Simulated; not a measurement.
Input of a run:

Contents of input.yaml:

```yaml
crystal:
  lattice:
    - [0.0, 3.31059896, 3.31059896]
    - [3.31059896, 0.0, 3.31059896]
    - [3.31059896, 3.31059896, 0.0]
  atoms:
    - { symbol: Pd, position: [0.0, 0.0, 0.0] }
    - { symbol: Te, position: [0.25, 0.25, 0.25] }
hamiltonian:
  xc: pbesol
  pseudopotentials: { kind: paw }
kpoints:
  mp_grid: { grid: [7, 7, 7] }
scf:
  occupations: { method: fermi_dirac, width: 0.05 }
output:
  forces: true
  stress: true
  eigenvalues: true
relax:
  f_tol: 0.01
  max_steps: 40
  cell: { stress_tol: 0.05 }
```

Potentials or basis: built-in PAW.

Command:

```bash
$ dft run input.yaml --threads 2 --pin off --max-ram 5632MiB --backend cpu --events-out ev --progress --plain --runs-dir out
```

(1) Estimate the relaxed cell.

(2) Estimate the band gap on the k mesh.

Results:

(1) a = 4.206 Å, b = 4.206 Å, c = 4.206 Å, α = 60.00°, β = 60.00°, γ = 60.00°.

(2) none (metal or under the smearing width).

The PBEsol cell relaxation behind this (2 atoms in its input) took 13 s on 2 threads of Arm Neoverse V1, with a peak memory of 0.36 GiB. The host was shared, and the program was a development build.
